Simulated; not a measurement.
Cd started on a Ta site in cubic perovskite KTaO3, 40 atoms, charge 0

All numbers come from an electronic-structure code (PAW, plane waves, no spin–orbit coupling) at the single k point (¼, ¼, ¼) without its symmetry partners. The atoms were relaxed with PBEsol in a fixed cell; other functionals are single points on those atoms unless said otherwise. The valence top and gap of the host come from its small cell on a dense mesh, with the band extrema sought between the mesh points, lined up by the mean potential, PBEsol gap 2.13 eV, r²SCAN gap 2.63 eV.

Relaxed structure:

```
CELL_PARAMETERS angstrom
7.97088 0.00000 0.00000
0.00000 7.97088 0.00000
0.00000 0.00000 7.97088
ATOMIC_POSITIONS crystal
K 0.00312 0.00226 0.00204
K 0.00335 0.00244 0.49694
K 0.00347 0.49707 0.00232
K 0.00349 0.49719 0.49701
K 0.49802 0.00253 0.00231
K 0.49811 0.00257 0.49701
K 0.49811 0.49723 0.00237
K 0.49842 0.49753 0.49729
Cd 0.25079 0.24993 0.24965
Ta 0.25075 0.24977 0.74968
Ta 0.25076 0.74989 0.24964
Ta 0.25078 0.74977 0.74965
Ta 0.75077 0.24993 0.24952
Ta 0.75073 0.24978 0.74956
Ta 0.75071 0.74990 0.24968
Ta 0.75079 0.74982 0.74966
O 0.24912 0.24822 0.98744
O 0.25222 0.25151 0.51198
O 0.25087 0.74935 0.99786
O 0.25074 0.75042 0.50160
O 0.75018 0.25000 0.99790
O 0.75135 0.24979 0.50160
O 0.75073 0.74977 0.99924
O 0.75078 0.74990 0.50023
O 0.98851 0.24819 0.24826
O 0.99892 0.24997 0.74926
O 0.99892 0.74930 0.24979
O 0.00028 0.74981 0.74968
O 0.51305 0.25125 0.25160
O 0.50264 0.24985 0.75021
O 0.50265 0.75041 0.24959
O 0.50125 0.74994 0.74975
O 0.24914 0.98764 0.24813
O 0.25089 0.99802 0.74921
O 0.25240 0.51216 0.25147
O 0.25080 0.50174 0.75025
O 0.75031 0.99800 0.24976
O 0.75075 0.99938 0.74972
O 0.75125 0.50167 0.24964
O 0.75084 0.50036 0.74977
```

Chemical potentials μ are those of reference phases of the elements at zero temperature by the same functional (the usual solids, diamond for C, grey Sn, and the molecules H2, N2, O2, F2, Cl2, Br2 and S8).

```tsv
functional	E(defect) − E(host) − Σ nμ + q·E_VBM (eV)	monopole (eV)	alignment (eV)	formation energy at E_F = VBM (eV)	moment (μB)	wall time, shared host
PBEsol	12.51	0.00	0.00	12.51	1.0 (absolute 2.8)	11 s on NVIDIA GB200 (relaxation)
r²SCAN	13.21	0.00	0.00	13.21	1.0 (absolute 3.0)	5.6 s on NVIDIA GB200
```

r²SCAN one-electron levels near the gap (the ten most localised at most), from the host's valence top:

```tsv
level (eV)	spin	filling	atoms sharing it	element of the atom with most weight
-0.29	down	1.00	17.2	spread
-0.29	down	1.00	17.2	spread
-0.27	up	1.00	23.8	spread
-0.27	up	1.00	24.3	spread
-0.27	up	1.00	24.3	spread
-0.25	down	1.00	18.6	spread
-0.16	up	0.01	24.0	spread
0.36	down	0.00	8.6	Cd
0.36	down	0.00	8.6	Cd
```

PBEsol tends to spread a hole over several anions where a hybrid would trap it on one, and single points on PBEsol atoms lack that distortion.

All elements are taken at their own reference at once; growth conditions shift these energies, within the limits that competing phases set.

The ideal cubic host may itself distort, and that gain is in these energies.

One k point and a cell of this size can leave errors of several tenths of an eV in such numbers.
